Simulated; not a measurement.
Relaxing ruthenium (bcc)

Level of theory: DFT, revPBE, plane waves (420 eV) with PAW, scalar-relativistic. The PAW files were generated under PBE, with cores re-solved for the functional.

k-point mesh 15×15×15, Fermi-Dirac smearing 0.1 eV, no spin polarisation. Cell and atoms relax.

Starting structure:

```yaml
crystal:
  lattice:
    - [-1.5020265709, 1.5020265709, 1.5020265709]
    - [1.5020265709, -1.5020265709, 1.5020265709]
    - [1.5020265709, 1.5020265709, -1.5020265709]
  atoms:
    - { symbol: Ru, position: [0.0, 0.0, 0.0] }
hamiltonian:
  xc: revpbe
  pseudopotentials:
    kind: paw
    paw:
      Ru: "pseudopotentials/Ru.paw"
basis:
  ecutwfc: 420
  fft_grid_basis: typed
kpoints:
  mp_grid: { grid: [15, 15, 15], shift: [0, 0, 0] }
magnetization:
  spin_polarized: false
scf:
  occupations: { method: fermi_dirac, width: 0.1 }
relax:
  max_steps: 60
  f_tol: 0.01
  cell: {}
```

Question: What cell does the relaxation end in?

Answer: Im-3m with a = 3.066 Å; 14.41 Å³ per atom against 13.55 at the start (6.3 %).

Question: How much energy does the relaxation gain?

Answer: 47.7 meV per atom.

Path of the relaxation (the plane waves are chosen anew near the end, which can shift the energy a little):

| step | E − E(final) (meV/atom) | V (Å³/atom) | P (GPa) | max force (eV/Å) |
| --- | --- | --- | --- | --- |
| 0 | 47.68 | 13.555 | 18.93 | 0.000 |
| 1 | 30.77 | 15.172 | -12.03 | 0.000 |
| 2 | 0.88 | 14.500 | -1.56 | 0.000 |
| 3 | 0.41 | 14.414 | 0.01 | 0.000 |
| 4 | 0.00 | 14.414 | -0.04 | 0.000 |

Timing: the revPBE relaxation behind this needed 3.2 s of wall time on 2 threads of Arm Neoverse V1. The host was shared, and the program was a development build.
